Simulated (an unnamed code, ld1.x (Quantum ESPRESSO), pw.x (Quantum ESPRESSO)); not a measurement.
From atom to crystal: TM potential for H

ld1.x (Quantum ESPRESSO) 7.5 input, shortened:

```
&input
   title='H', zed=1., rel=1, dft='PBE', iswitch=3,
   config='1s1 2p-2'
 /
 &inputp
   pseudotype=2, tm=.true., lloc=-1, rcloc=1.35,
   nlcc=.false.
 /
2
1S  1  0   1.00   0.00  1.35  1.35  0.0
2P  2  1  -2.00   0.05  1.40  1.40  0.0
 &test
   configts(1)='1s1'
 /
```

Crystal test: fcc H in pw.x 7.5, no spin, 18³ k-points, Fermi–Dirac smearing 0.01 Ry, cutoffs 45/180 Ry. The reference is all-electron LAPW (unnamed code) with the same functional, mesh and smearing; V0 and B0 come from Birch–Murnaghan fits to the pressures at five volumes. Errors are pseudo minus all-electron; Δ is the rms difference of the E(V) curves that follow from these fits, minima aligned, over ±6 % about the mean V0. Mesh and smearing are coarse, so the numbers serve the comparison and aren't converged zero-temperature values; the lattice is a test structure that the element need not adopt.

```
V (Å³/atom)  P all-electron (GPa)  P pseudo (GPa)
      2.826                  5.78            6.15
      2.901                  2.63            2.98
      2.975                 -0.20            0.14
      3.049                 -2.74           -2.42
      3.124                 -5.03           -4.72
```

All-electron: a0 = 2.282 Å (V0 = 2.97 Å³/atom), B0 = 107.9 GPa.

Pseudopotential: mean pressure error (GPa): +0.34; a0 (Å): 2.284; a0 error (%): +0.10; B0 error (%): -0.4; Δ (meV/atom): 0.2.

**Question.** At the middle volume, how do free energy and pressure move when the wave cutoff is lowered (ecutrho kept at four times it)?

**Answer.**

```
cutoff (Ry)  shift of F (meV/atom)  shift of P (GPa)
         20                 +102.2            -11.19
         27                  +22.0             -4.15
         36                   +1.6             -0.69
```

The run at the middle volume (195 k-points, 3 iterations) took about 1 s on one core of a shared host (Neoverse-V1, 32 threads, 247 GiB, load 24).
